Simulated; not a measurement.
## A series in volume per atom on Te2O5

Equation of state of a cubic crystal from periodic Kohn-Sham density functional theory without spin; pressure corrected for the finite basis. The results are calculated, by a development build.

Cell of the first row (space group Pn-3m, No. 224):
```
CELL_PARAMETERS angstrom
5.31260 0.00000 0.00000
0.00000 5.31260 0.00000
0.00000 0.00000 5.31260
ATOMIC_POSITIONS crystal
Te 0.00000 0.00000 0.00000
Te 0.50000 0.50000 0.00000
Te 0.50000 0.00000 0.50000
Te 0.00000 0.50000 0.50000
O 0.50000 0.00000 0.00000
O 0.00000 0.50000 0.00000
O 0.00000 0.00000 0.50000
O 0.50000 0.50000 0.50000
O 0.75000 0.75000 0.25000
O 0.75000 0.25000 0.75000
O 0.25000 0.75000 0.75000
O 0.75000 0.25000 0.25000
O 0.25000 0.75000 0.25000
O 0.25000 0.25000 0.75000
```

Settings of every row: formula Te2O5; structure type cubic X2O5; functional PBE; spin treatment none; k mesh 20x20x20; occupation method fermi-dirac; occupation width 0.061225619 eV; wave cutoff 420 eV; datasets soft-1 PAW; density cutoff ratio 4.

Limits: a cubic model structure, not a phase known at ambient conditions; no spin-orbit coupling, which can matter with elements this heavy.

| row | volume per atom (Å³) | pressure (GPa) | energy above lowest point (meV/atom) |
| --- | --- | --- | --- |
| 1 | 10.71 | 10.601 | 21.54 |
| 2 | 10.938 | 6.705 | 9.28 |
| 3 | 11.166 | 3.202 | 2.28 |
| 4 | 11.394 | 0.053 | 0 |
| 5 | 11.622 | -2.776 | 1.98 |
| 6 | 11.85 | ? | ? |
| 7 | 12.077 | -7.597 | 16.97 |

Question: what pressure and energy above lowest point should row 6 give?

Worked fit of pressure. Take u = (V_r/V)^(2/3) − 1 with V_r = 11.28 Å³ an atom, which is twice the finite (Eulerian) strain; such expansions in the strain, on which the Birch-Murnaghan equation of state is built, carry the rest volume and the bulk modulus. The shown rows have u = 0.03517, 0.02074, 0.00679, -0.00668, -0.01972, -0.04449. Least squares give pressure = 1.5863 + 233.507 × u + 631.15 × u² + 497 × u³ GPa; a parabola predicts inner rows, each left out in turn, worse (root mean square 0.01 against 0.002 GPa). The rows lie off it by 0.000, 0.000, 0.001, -0.001, 0.001, 0.000. The pressure vanishes at u = -0.0069, or V = 11.4 Å³ an atom, and there the bulk modulus at fixed shape and fractions is B = −V dP/dV = (2/3)(1 + u) dP/du = 149 GPa. The withheld row has u = -0.03233, so the fit gives 1.5863 + 233.507 × (-0.03233) + 631.15 × (-0.03233)² + 497 × (-0.03233)³ = -5.320 GPa.

The calculation gave -5.316 GPa. The fit lies 0.004 GPa (0.022 % of the column's range) below it; its largest miss of a shown row is 0.001 GPa.

Worked fit of energy above lowest point. Take u = (V_r/V)^(2/3) − 1 with V_r = 11.28 Å³ an atom, which is twice the finite (Eulerian) strain; such expansions in the strain, on which the Birch-Murnaghan equation of state is built, carry the rest volume and the bulk modulus. The shown rows have u = 0.03517, 0.02074, 0.00679, -0.00668, -0.01972, -0.04449. Least squares give energy above lowest point = 0.58 + 167.4 × u + 12122.1 × u² + 1778 × u³ meV/atom; a parabola predicts inner rows, each left out in turn, worse (root mean square 0.035 against 0.0047 meV/atom). All shown rows lie on it to the printed digit. Its lowest point lies at u = -0.0069, or V = 11.4 Å³ an atom, and the curvature there gives the bulk modulus at fixed shape and fractions, B = (4/9)(1 + u)² E″(u)/V = 149 GPa. The withheld row has u = -0.03233, so the fit gives 0.58 + 167.4 × (-0.03233) + 12122.1 × (-0.03233)² + 1778 × (-0.03233)³ = 7.78 meV/atom.

The calculation gave 7.76 meV/atom. The fit lies 0.02 meV/atom (0.093 % of the column's range) above it; its largest miss of a shown row is 0.00 meV/atom.
